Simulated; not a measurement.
**Levels of theory for PSb (buckled honeycomb monolayer)**

All numbers come from an electronic-structure code. Non-magnetic throughout. Whether this structure exists isn't addressed.

Structure: PSb as a buckled honeycomb monolayer, at its r2SCAN minimum. The sheet's in-plane cell has a = 3.715 Å, b = 3.715 Å (γ = 120.0°), and its outermost atoms lie 1.41 Å apart along the normal. P has 3 Sb at 2.57 Å; Sb has 3 P at 2.57 Å.

Relaxed lattice by functional, symmetry kept:
```
functional   k mesh  a (Å)  thickness (Å)
       PBE  12×12×1  3.733           1.43
    r2SCAN  12×12×1  3.715           1.41
    PBEsol  12×12×1  3.673           1.44
```

Band edges at fixed r2SCAN geometry:

| level | k mesh | gap (eV) | kind | edges | least direct gap (eV) |
| --- | --- | --- | --- | --- | --- |
| LDA | 12×12×1 | 1.69 | indirect | Γ → Γ–M (0.67) | 1.95 |
| PBE | 12×12×1 | 1.79 | indirect | Γ → Γ–M (0.67) | 2.05 |
| PBE+SOC | 12×12×1 | 1.64 | indirect | Γ → Γ–M (0.67) | 1.93 |
| r2SCAN | 12×12×1 | 2.07 | indirect | Γ → Γ–M (0.67) | 2.33 |
| HSE06 | 6×6×1 | 2.40 | indirect | Γ → Γ–M (0.67) | 2.72 |
| PBE0 | 6×6×1 | 3.06 | indirect | Γ → Γ–M (0.67) | 3.40 |

PBE: smearing of 0.02 eV; the others have fixed occupations.
Wave cutoffs: 420 eV, 500 eV (r2SCAN).
Points off the special ones are mesh points or PBE's searched band edges, reused at the other levels.

HSE06 gives an indirect gap of 2.40 eV, from Γ to Γ–M (0.67 of the way from Γ); the least direct gap is 2.72 eV at Γ–M (0.60 of the way from Γ). Spin-orbit coupling changes the PBE gap by -0.15 eV, to 1.64 eV.

r2SCAN covers 46 % of the step from PBE to HSE06. Spin-orbit coupling moves the least or the direct gap by up to 0.15 eV, so it has to be included where a tenth of an eV counts. Among these functionals the gap stays indirect.

Only the levels marked +SOC include spin-orbit coupling.

The meshes of the hybrids are coarse, so their gaps aren't converged to the digits shown.
